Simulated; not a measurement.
Is this Co3Si4Ni structure a true minimum?

The cell was found from a structure generator's guess, not taken from experiment.

The calculation used an electronic-structure code, DFT PBE, scalar-relativistic, plane waves, PAW. Settings: cutoff 420 eV, Γ-centred mesh 14×6×8 on the computed 8-atom cell, Gaussian smearing of 0.10 eV; collinear spin from starting moments 0.5 0.5 0.5 0.0 0.0 0.0 0.0 0.0 μB.

The cell below (8 atoms, space group Pmm2 (No. 25)) is relaxed within its symmetry.

```
Co Si Ni
1.0
     2.82646    0.00000    0.00000
     0.00000    6.73977    0.00000
     0.00000    0.00000    4.76985
Co Si Ni
3 4 1
Direct
  0.50000 0.00000 0.33524
  0.00000 0.25137 0.66481
  0.00000 0.74863 0.66481
  0.50000 0.50000 0.84131
  0.50000 0.00000 0.83910
  0.00000 0.24686 0.15838
  0.00000 0.75314 0.15838
  0.50000 0.50000 0.33798
```

For the test it was strained at random (σ = 1.5 % a component), the atoms were moved at random (σ = 0.05 Å), and all was relaxed again on a coarse 8×4×4 mesh (in the run’s order of axes) with 0.20 eV smearing, with no symmetry imposed.

The magnetic state reached may not be the lowest.

**Question.** What happens?

**Answer.** It returns, within 1 meV/atom of the unmoved cell on that mesh and with the same symmetry when read at 0.1 Å. So it is stable against the distortions that fit this cell and that this random move excites. Modes that don't fit the cell aren't tested.

Wall time of the runs with 8 atoms in the input, where recorded: PBE single point, 51 s; PBE cell relaxation (2 runs), 5.7 to 8.2 min each. They ran on 4 threads of AMD EPYC (Zen 3). Launch command: `dft run input.yaml --threads 4 --pin off --max-ram 8192MiB --backend cpu --events-out ev --progress --plain --runs-dir out`. The times give a sense of scale, and aren't a controlled comparison. The hosts were shared, and the program was a development build.
